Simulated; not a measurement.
# A series in volume scale on Cu

Plane-wave DFT, scalar-relativistic PAW made under PBE with cores redone for the functional, no dispersion; the given relaxed cell is scaled uniformly, energy at zero smearing counts from the unscaled cell, pressure at the given Fermi-Dirac smearing is positive in compression. The results are calculated, by an electronic-structure code.

The cell before it is scaled or strained (space group P6_3/mmc, No. 194):
```
Cu
1.0
      2.5985     0.0000     0.0000
     -1.2993     2.2504     0.0000
      0.0000     0.0000     8.4841
Cu
4
Direct
  1.00000 1.00000 0.00000
  1.00000 0.00000 0.50000
  0.33333 0.66667 0.25000
  0.66667 0.33333 0.75000
```

Settings of every row: spin polarised no; functional RPBE; wave cutoff 420 eV; smearing width 0.1 eV; k mesh 16x16x5.

Atom starting moment: 0 on all atoms.

Limits: the cell comes from a prototype or a list of computed structures and needn't be the stable phase.

| row | volume scale | V (Å³/atom) | energy change per atom (meV) | pressure (GPa) |
| --- | --- | --- | --- | --- |
| 1 | 0.88 | 10.915 | 88.78 | 21.79 |
| 2 | 0.92 | 11.411 | 36.01 | 12.7 |
| 3 | 0.96 | 11.907 | ? | ? |
| 4 | 1.04 | 12.899 | 7.11 | -4.38 |
| 5 | 1.08 | 13.395 | 26.24 | -7.8 |
| 6 | 1.12 | 13.891 | 54.73 | -10.45 |

Question: what energy change per atom and pressure should row 3 give?

Worked fit of energy change per atom. Take u = (V_r/V)^(2/3) − 1 with V_r = 12.899 Å³ an atom, which is twice the finite (Eulerian) strain; such expansions in the strain, on which the Birch-Murnaghan equation of state is built, carry the rest volume and the bulk modulus. The shown rows have u = 0.11778, 0.08515, 0, -0.02484, -0.04819. Least squares give energy change per atom = 6.598 − 516.222 × u + 10262.58 × u² meV; a straight line predicts inner rows, each left out in turn, worse (root mean square 29 against 1.4 meV). The rows lie off it by 0.62, -1.04, 0.51, 0.49, -0.58 (root mean square 0.68 meV). The withheld row has u = 0.0548, so the fit gives 6.598 − 516.222 × (0.0548) + 10262.58 × (0.0548)² = 9.13 meV.

The calculation gave 8.22 meV. The fit lies 0.91 meV (11 % of the value, 1.1 % of the column's range) above it; its largest miss of a shown row is 1.04 meV.

Worked fit of pressure. Take u = (V_r/V)^(2/3) − 1 with V_r = 12.899 Å³ an atom, which is twice the finite (Eulerian) strain; such expansions in the strain, on which the Birch-Murnaghan equation of state is built, carry the rest volume and the bulk modulus. The shown rows have u = 0.11778, 0.08515, 0, -0.02484, -0.04819. Least squares give pressure = −4.441 + 152.038 × u + 594.98 × u² GPa; a straight line predicts inner rows, each left out in turn, worse (root mean square 1.7 against 0.16 GPa). The rows lie off it by 0.07, -0.12, 0.06, 0.05, -0.06 (root mean square 0.076 GPa). The withheld row has u = 0.0548, so the fit gives −4.441 + 152.038 × (0.0548) + 594.98 × (0.0548)² = 5.68 GPa.

The calculation gave 5.58 GPa. The fit lies 0.10 GPa (1.8 % of the value, 0.31 % of the column's range) above it; its largest miss of a shown row is 0.12 GPa.

Cost: 7 timed runs behind this (RPBE equation of state; inputs of 4 atoms) took 3.9 to 7.2 s of wall time each (median 4.5 s), on 2 threads of Arm Neoverse V1. The hosts were shared with other jobs. The program was a development build.
